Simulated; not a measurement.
**BaO (rocksalt structure)**

Method: PBE, scalar-relativistic; no spin polarisation; PAW, 420 eV, 10×10×10 k-mesh, Gaussian smearing of 0.05 eV. The datasets are the program's generated set soft_2.

```
Ba O
1.0
     0.00000    2.78682    2.78682
     2.78682    0.00000    2.78682
     2.78682    2.78682    0.00000
Ba O
1 1
Cartesian
  2.7868 2.7868 2.7868
  0.0000 0.0000 0.0000
```

The compound is reported in the structure type of the start.

Elastic constants come from the stress of slightly strained cells with relaxed atoms, in GPa, Voigt order xx, yy, zz, yz, xz, xy in the Cartesian frame of the vectors above.

```
115.3  46.0  46.0   0.0   0.0   0.0
 46.0 115.3  46.0   0.0   0.0   0.0
 46.0  46.0 115.3   0.0   0.0   0.0
  0.0   0.0   0.0  35.6   0.0   0.0
  0.0   0.0   0.0   0.0  35.6   0.0
  0.0   0.0   0.0   0.0   0.0  35.6
```

Problem. Work out the Voigt, Reuss and Hill moduli.

Solution. Voigt: K = (C11 + C22 + C33 + 2(C12 + C13 + C23))/9 = 69 GPa, G = (C11 + C22 + C33 − C12 − C13 − C23 + 3(C44 + C55 + C66))/15 = 35 GPa. Reuss, from the compliances S = C⁻¹: K = 69 GPa, G = 35 GPa. Hill means: K = 69 GPa, G = 35 GPa.

Problem. And Young's modulus, Poisson's ratio, Pugh's ratio and the anisotropy?

Solution. E = 9KG/(3K + G) = 90 GPa, ν = (3K − 2G)/(6K + 2G) = 0.28, K/G = 1.96 (over the 1.75 that Pugh's rule, made for metals, takes as the line between brittle and ductile), universal anisotropy index 5G_V/G_R + K_V/K_R − 6 = 0.00. The eigenvalues of C are 36, 36, 36, 69, 69, 207 GPa, all positive.

Problem. What sound velocities and Debye temperature follow for a polycrystal?

Solution. With a density of 5.882 g/cm³ (mean mass 76.7 u, 21.64 Å³/atom), K = 69.1 and G = 35.2 GPa from the unrounded constants, v_l = √((K + 4G/3)/ρ) = 4440 m/s and v_t = √(G/ρ) = 2450 m/s. The mean [(1/v_l³ + 2/v_t³)/3]^(−1/3) is 2730 m/s, and θ_D = (ħ/k_B)(6π²/V)^(1/3) v_m ≈ 290 K, with V the volume an atom. This is the low-temperature, elastic estimate.

For a cubic crystal three numbers say it all: C11 = 115.3, C12 = 46.0, C44 = 35.6 GPa. K = (C11 + 2C12)/3 = 69.1 GPa. The two shear moduli are C44 and C′ = (C11 − C12)/2 = 34.7 GPa, so Zener's ratio C44/C′ is 1.03: nearly isotropic. The Cauchy pressure C12 − C44 is 10 GPa; pair forces would make it zero if every atom sat on a centre of inversion, as here.

The equation of state, an independent route, gives B0 = 69 GPa, against 69 GPa here.

It ran for 4.2 s on 4 threads of Arm Neoverse V2, on a shared host, peak memory 0.38 GiB.

 Spin–orbit coupling, which matters for such heavy elements, is left out.

BaO comes out as a soft, nearly isotropic ionic solid. Its low stiffness relative to the lighter alkaline-earth oxides follows from the large Ba ion: longer cation–anion separations weaken the Coulomb binding and the curvature of the short-range repulsion that resists compression. The Zener ratio of 1.03 doesn't imply non-directional forces at the atomic scale. In rocksalt, C′ draws mainly on nearest-neighbour repulsion along the cube axes and C44 largely on electrostatics, and here the two happen to balance.

The positive Cauchy pressure points to many-body forces, since internal displacements can't contribute at inversion centres; some mixing of O 2p with empty Ba 5d states is a probable source. A Pugh ratio of 1.96 shows only that shear is easy relative to compression, and doesn't make BaO ductile: rocksalt oxides typically cleave on cube faces because easy slip systems are too few. The positive eigenvalues establish stability against small homogeneous strains, but not against finite-wavevector phonons or transformation to another phase.
